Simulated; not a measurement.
An input:

```yaml
crystal:
  lattice:
    - [-1.693663198, 1.3946819531, 1.2420562461]
    - [1.3946819531, -1.693663198, 1.2420562461]
    - [3.1693555322, 3.1693555322, -1.7896409436]
  atoms:
    - { symbol: Cu, position: [0.9586026563, 0.0413973437, 0.0] }
    - { symbol: Cu, position: [0.7913973437, 0.2086026563, 0.5] }
hamiltonian:
  xc: pbesol
  pseudopotentials:
    kind: paw
    paw:
      Cu: "pseudopotentials/Cu.paw"
basis:
  ecutwfc: 420
  fft_grid_basis: typed
kpoints:
  mp_grid: { grid: [26, 26, 13], shift: [0, 0, 0] }
magnetization:
  spin_polarized: false
scf:
  occupations: { method: fermi_dirac, width: 0.1 }
```

Output

```
Warning: the record states the generating functional pbe (its physics header spells it `PBE`), which answers neither for hamiltonian.xc's functional nor for the pbesol family's — results may be inconsistent (PPs are generated against a specific XC)
Engine: dft, x86_64-unknown-linux-gnu
Pseudopotentials: kind: paw
Pseudopotential: Cu, paw, valence charge 19, recommended cutoff 420 eV (normal) 
Functional definition: PBEsol
  exchange = pbesol_x
  correlation = pbesol_c
Crystal: 2 atoms, lattice volume = 22.662 Å³
Basis set: ecut = 420 eV, 451 PW (Γ)
Bands: 23, of which v1, the nominal top of the filled ones, is band 19 counted from 1 (18 counted from 0)
Symmetry: 4 space group operations
Space group: C2/c (ITA 15), of the structure as read, at distance tolerance 2.8e-5 Å
k-points: 2289 of 8788
Non-local potential: Cu, projectors of the file, l = 0: 3, l = 1: 2, l = 2: 3, l = 3: 1
PAW form: soft (Blöchl's): semilocal exchange-correlation on the pseudo side does not see the compensation charge
PAW frozen core: Cu, regenerated for the run's functional, and the local potential with it (the file was generated under x = pbe(κ = 0.804, μ = 0.2195149727645171), c = pbe(β = 0.06672455060314922))
PAW one-centre angular grid: Cu, 590 points (default); XC on 64 Gauss nodes
Initial density: superposition of atomic densities (neutral atoms: chi_scale 0, normalization atom), corrected by the library's trained network
Initial wavefunctions: pseudopotential atomic-orbital guess
Functional: x = pbesol(κ = 0.804, μ = 0.12345679012345678), c = pbesol(β = 0.046)
SCF iter   1: F=—  HF=-13177.551835 eV  |F-HF|=—  |Δ(HF+E_count)|=         —  Δρ=2.22e-2  dr2=5.76e-2  ethr=1.77e-3  ⟨swp⟩=4.9  Hψ=192652  notcnv=0
SCF iter   2: F=—  HF=-13177.539669 eV  |F-HF|=—  |Δ(HF+E_count)|=   1.22e-2  Δρ=5.54e-3  dr2=3.98e-3  ethr=1.52e-4  ⟨swp⟩=2.5  Hψ=97356  notcnv=0  defer=37
SCF iter   3: F=—  HF=-13177.538887 eV  |F-HF|=—  |Δ(HF+E_count)|=   7.81e-4  Δρ=1.42e-3  dr2=2.60e-4  ethr=1.05e-5  ⟨swp⟩=1.0  Hψ=52659  notcnv=0  defer=37
SCF iter   4: F=—  HF=-13177.538792 eV  |F-HF|=—  |Δ(HF+E_count)|=   9.49e-5  Δρ=7.61e-5  dr2=4.29e-7  ethr=6.84e-7  ⟨swp⟩=2.5  Hψ=76225  notcnv=0  defer=37
SCF iter   5: F=—  HF=-13177.538796 eV  |F-HF|=—  |Δ(HF+E_count)|=   4.00e-6  Δρ=9.04e-6  dr2=5.06e-9  ethr=1.13e-9  ⟨swp⟩=2.0  Hψ=80831  notcnv=0  defer=37
SCF iter   6: F=-13177.538796 eV  HF=-13177.538796 eV  |F-HF|=1.82e-11  |Δ(HF+E_count)|=   1.20e-8  Δρ=5.64e-7  dr2=3.17e-11  ethr=1.33e-11  ⟨swp⟩=1.0  Hψ=158065  notcnv=0
SCF 1 converged in 6 iterations: F = -13177.538796 eV  dr2 = 3.17e-11
SCF converged after 6 iterations
Free energy (F): -13177.538796 eV
Harris-Foulkes:  -13177.538796 eV  (|F-HF|=1.82e-11)
Internal energy: -13177.517713 eV  (E = F + TS)
E sigma→0 (E₀):  -13177.528255 eV
Entropy (-TS):   -0.021083 eV (-10.542 meV/atom)
Fermi energy:    17.473514 eV
--- Per-component energies (eV) ---
  E_band       = -692.204056
  E_kinetic    = 601.247448
  E_local      = -7946.230302  (includes V_loc(G=0)·N_el)
  E_nonlocal   = 782.132751
  E_hartree    = 3499.625383
  E_xc         = -178.781665
  E_vxc        = -231.750605  (∫ρ·V_xc dr)
  E_paw        = -3251.598431  (= ΣΔE_a)
  E_vpaw       = -896.855265  (= ΣTr[D̂ρ^β])
  E_aug_tail   = 0.000502  (compensation charges beyond the density's cutoff)
  E_ewald      = -6684.325805
  E_core_change = 0.412404  (= ΣΔE_core)
  E_smearing   = -0.021083  (= −TS)
  E_closure    = 0.000000  (closes the sum)
  Σ components = -13177.538796   (vs F -13177.538796, Δ=0.00e0)
```

Command:

```sh
dft run input.yaml --threads 2 --pin off --max-ram 5120MiB --backend cpu --events-out ev --progress --plain --runs-dir out
```

On 2 threads of AMD EPYC 9R45 96-Core Processor (Zen 5) (shared host) this took about 10 s of wall time and 20 s of CPU time.
